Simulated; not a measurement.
Level of theory: DFT PBE, scalar-relativistic, plane waves, PAW. All cells share a 420 eV cutoff and Γ-centred k meshes spaced at most about 0.3 Å⁻¹ (about 0.25 or finer for metals, 2π included). No spin polarisation in the final relaxations.

These are static total energies at zero pressure. All come from trial cells, and lower structures may exist.

Question: Which of these relaxed structures of LiZr2N2 is the lowest in energy?
A. Space group R-3m (No. 166), trigonal, a = 3.350 Å, c = 23.092 Å. Around Li lie 6 N at 2.47 Å and 6 Zr at 3.07 Å; Zr is surrounded by 3 N at 2.11 Å and 3 Li at 3.07 Å; around N lie 3 Zr at 2.11 Å and 3 Li at 2.47 Å.
B. Space group P-3m1 (No. 164), trigonal, a = 3.609 Å, c = 8.290 Å. Around Li lie 6 Zr at 3.55 Å, 6 Li at 3.61 Å and 6 N at 3.84 Å; Zr is surrounded by 4 N at 2.11–2.19 Å, 3 Zr at 3.28 Å and 3 Li at 3.55 Å; N has 4 Zr at 2.11–2.19 Å, 3 N at 2.78 Å, 6 N at 3.61 Å and 3 Li at 3.84 Å.
C. Space group I4/mmm (No. 139), tetragonal, a = 3.953 Å, c = 10.343 Å. Li is surrounded by 8 N at 3.25 Å and 10 Zr at 3.30–3.43 Å; Zr is surrounded by 4 N at 2.15 Å, 4 Zr at 3.26 Å and 5 Li at 3.30–3.43 Å; N is surrounded by 4 Zr at 2.15 Å, 4 N at 2.80 Å and 4 Li at 3.25 Å.
D. Space group Cmmm (No. 65), orthorhombic, a = 6.017 Å, b = 9.898 Å, c = 2.893 Å. Li has 2 N at 1.89 Å; Zr has 4 N at 2.25 Å, 1 Zr at 2.64 Å and 2 Zr at 2.89 Å; N is surrounded by 1 Li at 1.89 Å, 1 N at 2.23 Å and 4 Zr at 2.25 Å.

Answer: A. It has space group R-3m (No. 166); the next, C, with space group I4/mmm (No. 139), lies 20 meV/atom higher. Counting N atoms around Li and Zr (those within 1.25 times the shortest such distance or 1.15 times the sum of covalent radii; the shortest distance is added where it is long for a bond), the lowest has Li 6 from 2.5 Å, Zr 3 and the next has Li 8 from 3.3 Å, Zr 4.

Cells relaxed within their symmetry can be saddle points. Some candidate types were left out of the draw beforehand, so a known form may be missing.

Timing: 4 of the runs behind this (PBE cell relaxation; inputs of 5 atoms) took 80 s to 3 min of wall time each, on one thread of Arm Neoverse V1. Launch command: `dft run input.yaml --threads 1 --pin off --max-ram 2560MiB --backend cpu --events-out ev --progress --plain --runs-dir out`. The hosts were shared with other jobs. The program was a development build.
